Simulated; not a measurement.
**ZrO2 (fluorite) under strain**

Fluorite ZrO2, relaxed with r2SCAN in a plane-wave code. Space group Fm-3m (No. 225), cubic; conventional cell a = 5.089 Å, 10.99 Å³ an atom. Zr is surrounded by 8 O at 2.20 Å; O is surrounded by 4 Zr at 2.20 Å.

The axes x, y and z are those of this cell:
```
CELL_PARAMETERS angstrom
0.00000 2.54471 2.54471
2.54471 0.00000 2.54471
2.54471 2.54471 0.00000
ATOMIC_POSITIONS crystal
Zr 0.00000 0.00000 0.00000
O 0.25000 0.25000 0.25000
O 0.75000 0.75000 0.75000
```

Unstrained: The PBE gap is indirect, 3.361 eV (X to Γ), below the direct gap of 3.803 eV at X. The r2SCAN gap is indirect, 3.887 eV (X to Γ), below the direct gap of 4.289 eV at X. With HSE06 the valence top lies at X and the conduction bottom at Γ, 4.980 eV higher; the smallest vertical gap, at X, is 5.375 eV. Meshes: PBE 8×8×8, r2SCAN 8×8×8, HSE06 6×6×6. Strains are changes of length per length. After each strain the atoms were relaxed again with r2SCAN within the symmetry that the strain leaves, so tilts or polar shifts that break it weren't tested; points keep the names that they have in the unstrained zone. Calculated for a static, non-magnetic cell.

Changes of the least gap in eV (an overlap counts as a negative gap):
```tsv
strain	volume change (%)	space group	PBE	r2SCAN	HSE06	energy rise, r2SCAN (meV/atom)
epitaxial +1.5 % in the xy plane, free normal strain -0.52 %	+2.5	I4/mmm	-0.304	-0.317	-0.324	9.5
uniaxial +0.5 % along z	+0.5	I4/mmm	-0.055	-0.058	-0.060	0.5
isotropic -1.0 % on every length	-3.0	Fm-3m	+0.083	+0.093	+0.098	8.2
epitaxial +1.5 % in the plane normal to [111], free normal strain -1.75 %	+1.2	R-3m	-0.028	-0.034	-0.035	4.6
epitaxial +1.0 % in the xy plane, free normal strain -0.36 %	+1.6	I4/mmm	-0.204	-0.212	-0.217	4.3
```

Epitaxial +1.5 % in the xy plane, free normal strain -0.52 %. HSE06: the gap goes from 4.980 to 4.656 eV (-0.324 eV); the X points, equivalent before, split by 212 meV, and the valence top lies at those like (1/2, 1/2, 0). Stress change with r2SCAN, compression positive: xx -8.96, yy -8.96, zz 0.00 GPa.

Uniaxial +0.5 % along z, other directions held. HSE06: the gap goes from 4.980 to 4.920 eV (-0.060 eV). Stress change with r2SCAN, compression positive: xx -0.51, yy -0.51, zz -2.79 GPa.

Isotropic -1.0 % on every length. HSE06: the gap goes from 4.980 to 5.078 eV (+0.098 eV). Stress change with r2SCAN, compression positive: xx +8.25, yy +8.25, zz +8.25 GPa. For HSE06, dE_g/d ln V = -3.3 eV over this step.

Epitaxial +1.5 % in the plane normal to [111], free normal strain -1.75 %. HSE06: the gap goes from 4.980 to 4.945 eV (-0.035 eV). Stress change with r2SCAN, compression positive: xx -2.93, yy -2.93, zz -2.93, xy +1.47, xz +1.47, yz +1.47 GPa.

Epitaxial +1.0 % in the xy plane, free normal strain -0.36 %. HSE06: the gap goes from 4.980 to 4.763 eV (-0.217 eV); the X points, equivalent before, split by 142 meV, and the valence top lies at those like (1/2, 1/2, 0). Stress change with r2SCAN, compression positive: xx -6.08, yy -6.08, zz +0.01 GPa.

The meshes of the hybrids are coarse, so their gaps aren't converged to the digits shown.

Wall time of the runs with 3 atoms in the input: PBE single point (6 runs), 0.23 to 0.32 s each; r2SCAN single point (6 runs), 0.46 to 0.63 s each; HSE06 single point (6 runs), 9.8 to 12 s each. They ran on 4 threads of AMD EPYC 9R45 (Zen 5). Launch command: `dft run input.yaml --threads 4 --pin off --max-ram 4608MiB --backend cpu --events-out ev --progress --plain --runs-dir out`. The times give a sense of scale, and aren't a controlled comparison. The hosts were shared, and the program was a development build.
